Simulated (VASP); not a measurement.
Si8H: relaxation of the atoms with PBE+D3(BJ)

Slab: Si8H, a slab with vacuum.

```xyz
9
Lattice="3.8324 0.0000 0.0000 -1.9162 3.3190 0.0000 0.0000 0.0000 30.3404" Properties=species:S:1:pos:R:3 pbc="T T T"
Si    0.0000    0.0000   10.8353
Si    1.9162    1.1063   11.6176
Si    1.9162    1.1063   13.9645
Si    0.0000    2.2127   14.7468
Si    0.0000    2.2127   17.0937
Si    0.0000    0.0000   17.8760
Si    0.0000    0.0000   20.2228
Si    1.9162    1.1063   21.0051
H     0.0000    0.0000    9.3353
```

The cell was built by a generator and needn't be a form met in nature.

```yaml
Program: VASP 6.6.1
Task: relaxation of the atoms
Functional: PBE
Dispersion: D3(BJ)
Potentials_or_basis: VASP PAW PBE potentials, release 64 (Si, H)
Cutoff: 520 eV
k_mesh: 10 × 10 × 1
Occupations: gaussian, width 0.05 eV
Spin: no spin polarisation
Dipole_correction: yes
Further_INCAR_settings: ALGO = Fast; EDIFF = 1e-06; IBRION = 2; EDIFFG = -0.02; NSW = 90
```

```yaml
Energy_gained_by_relaxing: 6.2 meV/atom
Ionic_steps: 19
Largest_force_after_relaxing: 0.005 eV/Å
Band_gap_on_the_k_mesh: none (metal or under the smearing width)
Dispersion_energy_per_atom: -0.251 eV
```

Forces on the atoms (eV/Å):
```
Si   0.000  0.000 -0.003
Si   0.000  0.000 -0.003
Si   0.000  0.000  0.001
Si   0.000  0.000  0.000
Si   0.000  0.000  0.002
Si   0.000  0.000 -0.001
Si   0.000  0.000 -0.002
Si   0.000  0.000  0.001
H    0.000  0.000  0.005
```

The path:
```tsv
step	energy change (eV)	largest force (eV/Å)	pressure (GPa)
1	0.0000	0.7532	-0.09
2	-0.0363	0.3828	-0.05
3	-0.0398	0.3212	-0.03
4	-0.0481	0.1568	0.04
5	-0.0485	0.2278	0.06
6	-0.0521	0.0973	0.08
7	-0.0521	0.0973	0.08
8	-0.0532	0.0550	0.09
9	-0.0535	0.0861	0.11
10	-0.0543	0.0468	0.13
11	-0.0544	0.0533	0.14
12	-0.0548	0.0471	0.15
13	-0.0548	0.0570	0.16
14	-0.0551	0.0417	0.18
15	-0.0551	0.0533	0.19
16	-0.0553	0.0240	0.20
17	-0.0554	0.0356	0.21
18	-0.0554	0.0406	0.21
19	-0.0555	0.0051	0.24
```

Final structure:
```xyz
9
Lattice="3.8324 0.0000 0.0000 -1.9162 3.3190 0.0000 0.0000 0.0000 30.3404" Properties=species:S:1:pos:R:3 pbc="T T T"
Si    0.0000    0.0000   10.8637
Si    1.9162    1.1063   11.6296
Si    1.9162    1.1063   13.9758
Si    0.0000    2.2127   14.7585
Si    0.0000    2.2127   17.1122
Si    0.0000    0.0000   17.8794
Si    0.0000    0.0000   20.2449
Si    1.9162    1.1063   20.8728
H     0.0000    0.0000    9.3602
```

Levels at points of the mesh, in eV from the Fermi level:
```
           k point  band 14  band 15  band 16  band 17  band 18  band 19
(0.00, 0.00, 0.00)    -0.73    -0.38    -0.38     0.40     1.42     1.72
(0.50, 0.00, 0.00)    -2.23    -2.10    -1.62    -0.21     0.62     1.03
```

Wall time 17 min on 1 thread of Intel(R) Xeon(R) 6975P-C (Granite Rapids), on a shared host, peak memory 0.57 GiB.
